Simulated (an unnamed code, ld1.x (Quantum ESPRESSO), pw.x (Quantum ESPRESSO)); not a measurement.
**pw.x on sc K: one setting changed**

Potential: PAW, ld1.x (Quantum ESPRESSO) 7.5, PBE; core [Ne], reference 3s2 3p6 4s1 4p0; waves: 3s (bound): rcut 1.80, rcutus 2.45 bohr; 4s (bound): rcut 1.80, rcutus 2.45 bohr; 3p (bound): rcut 2.00, rcutus 2.25 bohr; 4p (bound, empty): rcut 2.00, rcutus 2.25 bohr; 3d channel at 0.25 Ry: rcut 1.90, rcutus 2.30 bohr; local part: all-electron potential smoothed inside 1.95 bohr (lloc = -2); core correction: Bessel-smoothed model core inside 1.20 bohr; augmentation: BESSEL, radius 1.50 bohr.

The reference run (k-mesh 8³, cutoffs 40/320 Ry, Fermi–Dirac 0.01 Ry, mixing_beta 0.4, conv_thr 1e-9, no spin) gives -0.02 GPa at 79.807 Å³/atom, where all-electron LAPW gives -0.00 GPa. This run, with its own iteration cap, changes smearing to fermi, a wrong or extreme entry chosen on purpose.

```
&control
  calculation='scf', prefix='x', pseudo_dir='./', outdir='./tmp', tstress=.true., disk_io='none'
/
&system
  ibrav=0, nat=1, ntyp=1, ecutwfc=40, ecutrho=320, nbnd=12,
  occupations='smearing', smearing='fermi', degauss=0.01
/
&electrons
  conv_thr=1e-09, mixing_beta=0.4, electron_maxstep=70
/
ATOMIC_SPECIES
K 1.0 K.UPF
CELL_PARAMETERS angstrom
  4.30540154 0.00000000 0.00000000
  0.00000000 4.30540154 0.00000000
  0.00000000 0.00000000 4.30540154
ATOMIC_POSITIONS crystal
K 0.0000 0.0000 0.0000
K_POINTS automatic
8 8 8 0 0 0
```

```bash
pw.x < K.scf.in > K.scf.out
```

Q: How does the run end?

A: It stops with "set_occupations: smearing fermi unknown".

```
Error in routine  set_occupations (1):
      smearing fermi unknown
```

The run took about 0.5 s on one core of a shared host (Intel(R) Xeon(R) 6975P-C, 64 threads, 248 GiB, load 27).
